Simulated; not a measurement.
The calculation used an electronic-structure code, DFT PBE, scalar-relativistic, plane waves, PAW. All cells share a 420 eV cutoff and Γ-centred k meshes spaced at most about 0.3 Å⁻¹ (about 0.25 or finer for metals, 2π included). No spin polarisation in the final relaxations.

All energies are static (0 K, no zero-point motion).

Two forms of SnGeTe2 were relaxed alike.

A.

```yaml
crystal:
  lattice:
    - [4.40293, 0.00000, 0.00000]
    - [0.00000, 4.40293, 0.00000]
    - [0.00000, 0.00000, 6.22418]
  atoms:
    - { symbol: Sn, position: [0.50000, 0.50000, 0.50000] }
    - { symbol: Ge, position: [0.00000, 0.00000, 0.00000] }
    - { symbol: Te, position: [0.00000, 0.00000, 0.50000] }
    - { symbol: Te, position: [0.50000, 0.50000, 0.00000] }
```

B.

```yaml
crystal:
  lattice:
    - [4.35566, 0.00000, 0.00000]
    - [0.00000, 12.21031, 0.00000]
    - [0.00000, 0.00000, 4.71728]
  atoms:
    - { symbol: Sn, position: [0.00000, 0.62947, 0.09697] }
    - { symbol: Sn, position: [0.50000, 0.37053, 0.59697] }
    - { symbol: Ge, position: [0.00000, 0.11805, 0.37521] }
    - { symbol: Ge, position: [0.50000, 0.88195, 0.87521] }
    - { symbol: Te, position: [0.00000, 0.89489, 0.48864] }
    - { symbol: Te, position: [0.00000, 0.38591, 0.03919] }
    - { symbol: Te, position: [0.50000, 0.61409, 0.53919] }
    - { symbol: Te, position: [0.50000, 0.10511, 0.98864] }
```

Question: Which form is favoured at zero pressure, and by what margin per atom?

Answer: They are level within the accuracy (4 meV/atom apart, with A the lower in these runs). A has Sn and Ge ordered on rock salt sites, space group P4/mmm (No. 123), 30.2 Å³/atom and no gap on its mesh; B has space group Pmn2_1 (No. 31), 31.4 Å³/atom and a gap of 0.23 eV. Counting Ge or Te atoms around Sn (for each partner element, those within 1.25 times its shortest distance or 1.15 times the sum of covalent radii, where it is the nearest in units of that sum or under 1.3; a plus sign parts groups by distance over the sum of covalent radii), A has Sn 6 and B has Sn 3+3. Both come from invented guesses. A third cell relaxed alike, in R3m, lies 30 meV/atom below the lower of the two.

No dispersion correction is applied, so the spacing and binding between layers, chains or molecules are poorly described (Pmn2_1), and this can change margins and order among such cells. Spin–orbit coupling, which can matter for Te, is left out. Kohn–Sham gaps at this level usually fall short of measured ones. The missing spin–orbit coupling can work the other way here. Cells relaxed within their symmetry can be saddle points.

Timing: 3 of the runs behind this (PBE cell relaxation; inputs of 4 to 8 atoms) needed 74 s to 6.2 min of wall time each, on one thread of Intel Xeon Platinum 8488C (Sapphire Rapids). Launch command: `dft run input.yaml --threads 1 --pin off --max-ram 2560MiB --backend cpu --events-out ev --progress --plain --runs-dir out`. The hosts were shared, and the program was a development build.
